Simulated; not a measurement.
## Lattice vibrations of AgPd at Γ

Computed with an electronic-structure code, DFT PBE, scalar-relativistic, plane waves, PAW. Plane waves to 420 eV; Γ-centred k mesh 20×20×14; Fermi-Dirac smearing of 0.15 eV. No spin polarisation. Phonons by linear response, acoustic sum rule imposed.

The cell, relaxed at this level:
```
CELL_PARAMETERS angstrom
2.84715 0.00000 0.00000
0.00000 2.84715 0.00000
0.00000 0.00000 4.06685
ATOMIC_POSITIONS crystal
Ag 0.50000 0.50000 0.50000
Pd 0.00000 0.00000 0.00000
```

It was reached by relaxing an invented guess, and it needn't be the stable form of this composition. In a metal, frequencies depend on the k mesh and the smearing, soft modes most.

(1) Is this structure stable against zone-centre distortions?

(2) List the optical modes at Γ (i marks imaginary ones).

## Answers

(1) Yes, at Γ: no optical mode is imaginary. Strains and other wave vectors aren't tested by this run.

(2)
```csv
frequency (cm⁻¹),degeneracy
124,2
186,1
```

The PBE phonon run behind this took 7.7 min of wall time on one thread of Arm Neoverse V1, with a peak memory of 1.5 GiB. The host was shared, and the program was a development build.
